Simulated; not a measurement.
Input

```yaml
crystal:
  lattice:
    - [4.4024365267, 0.0, 0.0]
    - [0.0, 4.4024365267, 0.0]
    - [0.0, 0.0, 4.4024365267]
  atoms:
    - { symbol: Eu, position: [0.0, 0.0, 0.0], spin: 6.89, spin_axis: [0, 0, 1] }
    - { symbol: Eu, position: [0.5, 0.5, 0.5], spin: -6.89, spin_axis: [0, 0, 1] }
hamiltonian:
  xc: pbe
  pseudopotentials:
    kind: paw_fr
    paw:
      Eu: "pseudopotentials/Eu.paw"
basis:
  ecutwfc: 420
  fft_grid_basis: typed
kpoints:
  mp_grid: { grid: [7, 7, 7], shift: [0, 0, 0] }
magnetization:
  noncollinear: true
  spin_orbit: true
scf:
  occupations: { method: fermi_dirac, width: 0.05 }
```

and its output:

```
band count auto-derived: 60, from the close of a first SCF at 42 (N_el = 34.0; filled up to band 34; 42 by the electrons, moments and atoms)
Engine: dft, x86_64-unknown-linux-gnu
Pseudopotentials: kind: paw_fr
Pseudopotential: Eu, paw_fr, valence charge 17, recommended cutoff 420 eV (normal) 
Functional definition: PBE
  parameter kappa = 0.804
  parameter beta = 0.06672455060314922
  exchange = pbe_x(kappa = kappa, mu = beta*pi^2/3)
  correlation = pbe_c(beta = beta)
Crystal: 2 atoms, lattice volume = 85.326 Å³
Basis set: ecut = 420 eV, 1743 PW (Γ)
Bands: 42, of which v1, the nominal top of the filled ones, is band 34 counted from 1 (33 counted from 0)
Symmetry: 16 space group operations + 16 with time reversal
Magnetic group: BNS 128.410 (UNI 1070), of the structure as read, at distance tolerance 4.4e-5 Å
k-points: 40 of 343
Projection manifold: j_resolved (fully-relativistic pseudo-atomic orbitals)
Non-local potential: Eu, projectors of the file, l = 0: 3, l = 1: 4, l = 2: 4, l = 3: 6
PAW form: soft (Blöchl's): semilocal exchange-correlation on the pseudo side does not see the compensation charge
PAW one-centre angular grid: Eu, 590 points (default); XC on 64 Gauss nodes
Initial density: superposition of atomic densities (chi_scale 0.1, normalization cell)
Starting moments: Σ|m| = 13.78 μB on 2 of 2 sites
Initial wavefunctions: pseudopotential atomic-orbital guess
Functional: x = pbe(κ = 0.804, μ = 0.2195149727645171), c = pbe(β = 0.06672455060314922)
SCF iter   1: F=—  HF=-17547.733834 eV  |F-HF|=—  |Δ(HF+E_count)|=         —  Δρ=5.40e-1  dr2=5.09e0  dr2_m=5.70e1  ethr=3.10e-3  |M|=1.44e-15 ∫|m|=1.43e1 μB  |m|>n=0.0e0 m-floor=0.0e0 τ_xc=0.0e0 mc-row=0.0e0  β_m=1.00  ⟨swp⟩=7.6  Hψ=10342  notcnv=0
spin=Noncollinear: Kerker preconditioning applied to the charge; magnetization (m_x, m_y, m_z) channels mix plain (no charge-response kernel on spin).
SCF iter   2: F=—  HF=-17537.508526 eV  |F-HF|=—  |Δ(HF+E_count)|=    1.02e1  Δρ=7.12e-2  dr2=8.79e-1  dr2_m=9.91e-1  ethr=3.10e-3  |M|=2.16e-15 ∫|m|=1.41e1 μB  |m|>n=2.4e-3 m-floor=2.4e-3 τ_xc=3.8e-2 mc-row=2.4e-3  β_m=1.00  ⟨swp⟩=10.8  Hψ=8586  notcnv=0  defer=16
SCF iter   3: F=—  HF=-17540.599543 eV  |F-HF|=—  |Δ(HF+E_count)|=    3.09e0  Δρ=2.02e-2  dr2=2.16e-1  dr2_m=6.65e-2  ethr=2.58e-3  |M|=2.78e-15 ∫|m|=1.37e1 μB  |m|>n=2.0e-3 m-floor=2.0e-3 τ_xc=2.1e-2 mc-row=2.0e-3  β_m=0.30  ⟨swp⟩=5.7  Hψ=4511  notcnv=0  defer=26
SCF iter   4: F=—  HF=-17546.777335 eV  |F-HF|=—  |Δ(HF+E_count)|=    6.18e0  Δρ=4.24e-2  dr2=1.31e0  dr2_m=1.93e-1  ethr=6.37e-4  |M|=1.98e-15 ∫|m|=1.41e1 μB  |m|>n=5.2e-4 m-floor=5.2e-4 τ_xc=1.5e-2 mc-row=5.2e-4  β_m=1.00  ⟨swp⟩=5.4  Hψ=4120  notcnv=0  defer=23
SCF iter   5: F=—  HF=-17548.898905 eV  |F-HF|=—  |Δ(HF+E_count)|=    2.12e0  Δρ=1.91e-2  dr2=1.25e-1  dr2_m=7.16e-2  ethr=6.37e-4  |M|=1.80e-15 ∫|m|=1.37e1 μB  |m|>n=7.4e-5 m-floor=7.4e-5 τ_xc=7.3e-3 mc-row=7.4e-5  β_m=0.30  ⟨swp⟩=6.3  Hψ=4648  notcnv=0  defer=28
...
SCF iter   3: F=-17551.395031 eV  HF=-17551.395031 eV  |F-HF|=3.15e-9  |Δ(HF+E_count)|=   1.79e-9  Δρ=4.83e-6  dr2=1.38e-8  dr2_m=4.66e-9  ethr=5.45e-11  |M|=9.88e-16 ∫|m|=1.38e1 μB  |m|>n=0.0e0 m-floor=0.0e0 τ_xc=1.1e-3 mc-row=0.0e0  ⟨swp⟩=1.2  Hψ=5634  notcnv=0
SCF 2 converged in 3 iterations: F = -17551.395031 eV  dr2 = 1.38e-8
SCF converged after 21 iterations (18 of them on 42 bands)
Magnetization: |M| = 0.0000 μB,  M = (-0.0000, +0.0000, +0.0000) μB
Absolute magnetization: 13.7687 μB (∫|m|, with the PAW one-centre terms)
  site 0: m = (-0.0000, -0.0000, +6.8225) μB, |m| = 6.8225 μB  (R = 1.57 Å)
  site 1: m = (+0.0000, -0.0000, -6.8225) μB, |m| = 6.8225 μB  (R = 1.57 Å)
Free energy (F): -17551.395031 eV
Harris-Foulkes:  -17551.395031 eV  (|F-HF|=3.15e-9)
Internal energy: -17551.355612 eV  (E = F + TS)
E sigma→0 (E₀):  -17551.375321 eV
Entropy (-TS):   -0.039419 eV (-19.710 meV/atom)
Fermi energy:    8.939712 eV
--- Per-component energies (eV) ---
  E_band       = -98.746690
  E_kinetic    = 700.504049
  E_local      = -4329.253844  (includes V_loc(G=0)·N_el)
  E_nonlocal   = 948.496861
  E_hartree    = 1715.549939
  E_xc         = -352.375591
  E_vxc        = -403.000493  (∫ρ·V_xc dr)
  E_paw        = -12794.213560  (= ΣΔE_a)
  E_vpaw       = -446.583828  (= ΣTr[D̂ρ^β])
  E_aug_tail   = -0.000000  (compensation charges beyond the density's cutoff)
  E_ewald      = -3440.063467
  E_smearing   = -0.039419  (= −TS)
  E_closure    = -0.000000  (closes the sum)
  Σ components = -17551.395031   (vs F -17551.395031, Δ=0.00e0)
--- Band table (eV; the first three rows and the last of 40) ---
  k-point 0: bands = ["-32.5790", "-32.5790", "-29.5214", "-29.5214", "-13.5603", "-13.5603", "-12.8092", "-12.8092", "-10.2329", "-10.2329", "-9.1509", "-9.1509", "-8.4216", "-8.4216", "-7.9998", "-7.9998", "5.0071", "5.0071", "8.2413", "8.2413", "8.2482", "8.2482", "8.2558", "8.2558", "8.3543", "8.3543", "8.4682", "8.4682", "8.5725", "8.5725", "8.6489", "8.6489", "8.7158", "8.7158", "8.7841", "8.7841", "11.1715", "11.1715", "11.1727", "11.1727", "11.3181", "11.3181", "12.7671", "12.7671", "12.8160", "12.8160", "12.9764", "12.9764", "13.0434", "13.0434", "13.0629", "13.0629", "13.0774", "13.0774", "13.1533", "13.1533", "13.1722", "13.1722", "13.3180", "13.3180"]
  k-point 1: bands = ["-32.5785", "-32.5785", "-29.5209", "-29.5209", "-13.5587", "-13.5587", "-12.8179", "-12.8179", "-10.2291", "-10.2291", "-9.1508", "-9.1508", "-8.4484", "-8.4484", "-8.0019", "-8.0019", "5.2443", "5.2443", "8.2374", "8.2374", "8.2793", "8.2793", "8.3600", "8.3600", "8.4322", "8.4322", "8.4753", "8.4753", "8.5704", "8.5704", "8.6558", "8.6558", "8.7294", "8.7294", "8.7787", "8.7787", "11.0799", "11.0799", "11.1540", "11.1540", "11.3425", "11.3425", "12.4529", "12.4529", "12.5662", "12.5662", "12.7016", "12.7016", "12.9075", "12.9075", "13.1115", "13.1115", "13.1331", "13.1331", "13.1489", "13.1489", "13.2227", "13.2227", "13.3916", "13.3916"]
  k-point 2: bands = ["-32.5776", "-32.5776", "-29.5199", "-29.5199", "-13.5548", "-13.5548", "-12.8377", "-12.8377", "-10.2205", "-10.2205", "-9.1492", "-9.1492", "-8.5094", "-8.5094", "-8.0066", "-8.0066", "5.9099", "5.9099", "8.2283", "8.2283", "8.2888", "8.2888", "8.4244", "8.4244", "8.4923", "8.4923", "8.5415", "8.5415", "8.6052", "8.6052", "8.6728", "8.6728", "8.7659", "8.7659", "8.9064", "8.9064", "10.9099", "10.9099", "11.0119", "11.0119", "11.4933", "11.4933", "11.6280", "11.6280", "12.0168", "12.0168", "12.2594", "12.2594", "12.4829", "12.4829", "13.0960", "13.0960", "13.1331", "13.1331", "13.1783", "13.1783", "13.4090", "13.4090", "13.4274", "13.4274"]
  k-point 39: bands = ["-32.5731", "-32.5731", "-29.5138", "-29.5138", "-13.5860", "-13.5860", "-12.8645", "-12.8645", "-10.2891", "-10.2891", "-9.1885", "-9.1885", "-8.5548", "-8.5548", "-8.1087", "-8.1087", "8.2381", "8.2381", "8.3382", "8.3382", "8.4763", "8.4763", "8.5410", "8.5410", "8.6589", "8.6589", "8.7052", "8.7052", "8.7700", "8.7700", "9.0679", "9.0679", "9.1635", "9.1635", "9.3751", "9.3751", "9.4111", "9.4111", "9.5274", "9.5274", "9.6199", "9.6199", "12.5180", "12.5180", "12.8732", "12.8732", "13.1314", "13.1314", "13.1682", "13.1682", "13.2008", "13.2008", "13.2390", "13.2390", "13.2608", "13.2608", "13.3122", "13.3122", "13.3665", "13.3665"]
```

With an open f shell the SCF can settle in more than one state.

The run behind this (2 atoms in its input) needed 36 s of wall time on 4 threads (processor not recorded). The program was a development build.
